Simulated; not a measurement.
Computed with DFT PBE, scalar-relativistic, plane waves, PAW. All cells share a 420 eV cutoff and Γ-centred k meshes spaced at most about 0.3 Å⁻¹ (2π included). No spin polarisation in the final relaxations.

All energies are static (0 K, no zero-point motion). All come from trial cells, and lower structures may exist.

Question: Order these relaxed structures of ZrTi2O6 by energy, lowest first, with the energy over the lowest of them.
A.

```
CELL_PARAMETERS angstrom
-1.74367 1.74367 7.40603
1.74367 -1.74367 7.40603
1.74367 1.74367 -7.40603
ATOMIC_POSITIONS crystal
Zr 0.50000 0.50000 0.00000
Ti 0.83110 0.83110 0.00000
Ti 0.16890 0.16890 0.00000
O 0.75000 0.25000 0.50000
O 0.08771 0.58771 0.50000
O 0.41229 0.91229 0.50000
O 0.58771 0.08771 0.50000
O 0.91229 0.41229 0.50000
O 0.25000 0.75000 0.50000
```

B.

```
CELL_PARAMETERS angstrom
3.51990 0.00000 0.00000
-1.75995 3.04832 0.00000
0.00000 0.00000 8.39471
ATOMIC_POSITIONS crystal
Zr 0.00000 0.00000 0.50000
Ti 0.66667 0.33333 0.84427
Ti 0.33333 0.66667 0.15573
O 0.00000 0.00000 0.76752
O 0.33333 0.66667 0.40693
O 0.66667 0.33333 0.07961
O 0.66667 0.33333 0.59307
O 0.00000 0.00000 0.23248
O 0.33333 0.66667 0.92039
```

Answer: B (0 meV/atom), A (19 meV/atom). Forms: B Zr and Ti ordered on fluorite sites, P-3m1; A Zr and Ti ordered on fluorite sites, I4/mmm. Counting O atoms around Ti and Zr (those within 1.25 times the shortest such distance or 1.15 times the sum of covalent radii, 1.27 where that leaves under three): B has Zr 8, Ti 8; A has Zr 8, Ti 8.

Cells relaxed within their symmetry can be saddle points. Some candidate types were left out of the draw beforehand, so a known form may be missing.

Timing: of two of the runs behind this (PBE cell relaxation; inputs of 9 atoms), the shorter took 2.3 min of wall time and the longer 4 min, on one thread of Intel Xeon at 2.5 GHz (Skylake/Cascade Lake). Launch command: `dft run input.yaml --threads 1 --pin off --max-ram 2560MiB --backend cpu --events-out ev --progress --plain --runs-dir out`. The hosts were shared with other jobs. The program was a development build.
